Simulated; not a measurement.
## Notes on a calculation: zincblende-structured ThSb

Level of theory: DFT, HSE06, scalar-relativistic, no spin polarisation; plane waves to 420 eV with PAW datasets, Γ-centred 6×6×6 mesh, 0.05 eV Gaussian smearing; PAW files: the program's generated set soft_2.

This is a trial structure; measured cells of the compound in the Crystallography Open Database are in space group Fm-3m (rock salt).

Starting cell:

```yaml
crystal:
  lattice:
    - [0.00000, 3.59349, 3.59349]
    - [3.59349, 0.00000, 3.59349]
    - [3.59349, 3.59349, 0.00000]
  atoms:
    - { symbol: Th, position: [0.00000, 0.00000, 0.00000] }
    - { symbol: Sb, position: [0.25000, 0.25000, 0.25000] }
```

The steps in volume:

```
run  level  k-mesh        kind  V (Å³/atom)  P (GPa)  E − E(final) (meV/atom)  gap on the mesh (eV)
  1    PBE   6×6×6  fixed cell        46.40     -1.9                        –                 metal
  2    PBE   6×6×6  fixed cell        45.82     -1.4                        –                 metal
  3    PBE   6×6×6  fixed cell        44.39      0.0                        –                 metal
  4  HSE06   6×6×6  fixed cell        44.39     -0.6                      1.0                 metal
  5  HSE06   6×6×6  fixed cell        44.21     -0.4                      0.4                 metal
  6  HSE06   6×6×6  fixed cell        43.86      0.0                      0.0                 metal
```

The volume is at zero pressure for this level.

The final structure (symmetry read at 0.01 Å). The structure is cubic, space group F-43m (No. 216). The conventional cell has a = 7.053 Å, b = 7.053 Å, c = 7.053 Å, α = 90.00°, β = 90.00°, γ = 90.00°. Th (site symmetry -43m) is surrounded by 4 Sb at 3.05 Å. Sb (site symmetry -43m) is surrounded by 4 Th at 3.05 Å. (Neighbours are counted to 15 % beyond the shortest distance.)

At the final geometry the gap, band path included, is zero (metallic). The equation of state gives B0 = 51 GPa and B0′ = 4.0. The runs in the table took roughly 4 core-minutes.

**Why it comes out so.**

With 27 valence electrons in the calculation's cell and no magnetic order, the bands, two electrons each, can't all be full or empty: band theory demands a metal. (Only strong correlation, outside this picture, could make a Mott insulator of it.) A formal count (Th⁴⁺, Sb³⁻) leaves 1 electron a formula unit beyond the anions' closed shells. It goes into the bands above the anion p states, which fits the metal found.

Spin–orbit coupling, which matters for such heavy elements, is left out. Spin polarisation wasn't tried. Pressures of hybrids are less tightly converged. For a metal under a hybrid functional this mesh is coarse.
